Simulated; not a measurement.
Theory: DFT PBE, scalar-relativistic, plane waves, PAW. Settings: cutoff 420 eV, Γ-centred meshes spaced at most about 0.3 Å⁻¹, and about 0.25 Å⁻¹ or finer for metals (2π included), Gaussian smearing. No spin polarisation.

The zero of energy is the elements' standard structures at the same level (N₂ as a molecule); no fitted shifts are applied.

These are static total energies at zero pressure. Only the structures computed here compete, so a lower one can exist. These runs have no spin–orbit coupling, which can matter for Ta. The cell is a metal run without spin; a magnetic state may lie lower.

A search for ZrTa₃N₄ gave 6 distinct relaxed structures. Coordination counts N atoms around Ta and Zr (those within 1.25 times the shortest such distance or 1.15 times the sum of covalent radii). Cells relaxed within their symmetry can be saddle points.

Question: What is the best candidate for ZrTa₃N₄?

Answer: The one with Zr and Ta ordered on tungsten carbide sites, space group P-6m2 (No. 187), reached from: a cell proposed by chemical analogy. It has a = 2.987 Å, c = 11.637 Å, 11.2 Å³/atom, no gap on the mesh. Zr is surrounded by 6 N at 2.32 Å, 2 Ta at 2.93 Å and 6 Zr at 2.99 Å; Ta on a site of symmetry -6m2 is surrounded by 6 N at 2.24 Å and 8 Ta at 2.89–2.99 Å; Ta on a site of symmetry 3m has 6 N at 2.20–2.26 Å, 7 Ta at 2.89–2.99 Å and 1 Zr at 2.93 Å; N on its first site has 6 Ta at 2.24–2.26 Å; 1 more site not described. Its energy over the elements is −1.17 eV/atom. It lies below the elements, which doesn't yet make it stable against other compounds or structures. An observed structure of this formula, if there is one, may be missing.

```cif
data_structure
_symmetry_space_group_name_H-M 'P-6m2'
_symmetry_Int_Tables_number 187
_cell_length_a 2.9874
_cell_length_b 2.9874
_cell_length_c 11.6370
_cell_angle_alpha 90.000
_cell_angle_beta 90.000
_cell_angle_gamma 120.000
_cell_volume 89.94
loop_
_atom_site_label
_atom_site_type_symbol
_atom_site_symmetry_multiplicity
_atom_site_Wyckoff_symbol
_atom_site_fract_x
_atom_site_fract_y
_atom_site_fract_z
_atom_site_occupancy
Zr1 Zr 1 a 0.00000 0.00000 0.00000 1
Ta1 Ta 1 b 0.00000 0.00000 0.50000 1
Ta2 Ta 2 g 0.00000 0.00000 0.74810 1
N1 N 2 h 0.33333 0.66667 0.62320 1
N2 N 2 h 0.33333 0.66667 0.86612 1
```

Question: How much higher is the I4/mmm structure with 11.1 Å³/atom and coordination Zr 6, Ta 6 (reached from: Li3NbO4 type (I4/mmm))?

Answer: 119 meV/atom. It has no gap on its mesh.

Question: How much higher is the P-3m1 structure with 11.3 Å³/atom and coordination Zr 6, Ta 6 (reached from: a cell proposed by chemical analogy)?

Answer: 83 meV/atom. It has no gap on its mesh.
